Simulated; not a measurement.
Method: DFT PBE, scalar-relativistic, plane waves, PAW. All cells share a 420 eV cutoff and Γ-centred k meshes spaced at most about 0.3 Å⁻¹ (2π included). No spin polarisation.

These are static total energies at zero pressure.

Compare these two cells of WBr₄F₂, each relaxed at this level.

1.

```
W Br F
1.0
    -3.87386    3.87386    4.23445
     3.87386   -3.87386    4.23445
     3.87386    3.87386   -4.23445
W Br F
1 4 2
Cartesian
  0.0000 0.0000 0.0000
  2.1313 -2.1313 4.2344
  -2.1313 2.1313 4.2344
  2.1313 2.1313 4.2344
  1.7425 1.7425 0.0000
  0.0000 0.0000 6.5976
  0.0000 0.0000 1.8713
```

2.

```
W Br F
1.0
     6.76304    0.00000    0.00000
    -2.94082    6.18725    0.00000
    -2.95139   -2.37887    5.74211
W Br F
1 4 2
Direct
  0.00000 0.00000 0.00000
  0.12123 0.82708 0.28960
  0.53614 0.70257 0.82447
  0.87877 0.17292 0.71040
  0.46386 0.29742 0.17553
  0.01469 0.80262 0.79969
  0.98532 0.19738 0.20031
```

**Question.** Which would you expect to be lower, and how large is the difference?

**Answer.** They are level within the accuracy (2 meV/atom apart, with cell 2 the lower in these runs). Cell 1 has space group I4/mmm (No. 139), 36.3 Å³/atom and a gap of 0.87 eV on its mesh; cell 2 has space group P-1 (No. 2), 34.3 Å³/atom and a gap of 1.00 eV. In cell 1, around W lie 2 F at 1.87 Å and 4 Br at 2.46 Å; around Br lies 1 W at 2.46 Å; F is surrounded by 1 W at 1.87 Å. In cell 2, W has 2 F at 1.87 Å and 4 Br at 2.47 Å; Br on its first site has 1 W at 2.47 Å; around F lies 1 W at 1.87 Å; 1 more site not described. Both come from invented guesses.

Weakly bound directions are ill-defined at this level, which has no dispersion term (I4/mmm, P-1), and this can change margins and order among such cells. Spin–orbit coupling, which can matter for W, is left out. Kohn–Sham gaps at this level usually fall short of measured ones. Cells relaxed within their symmetry can be saddle points.
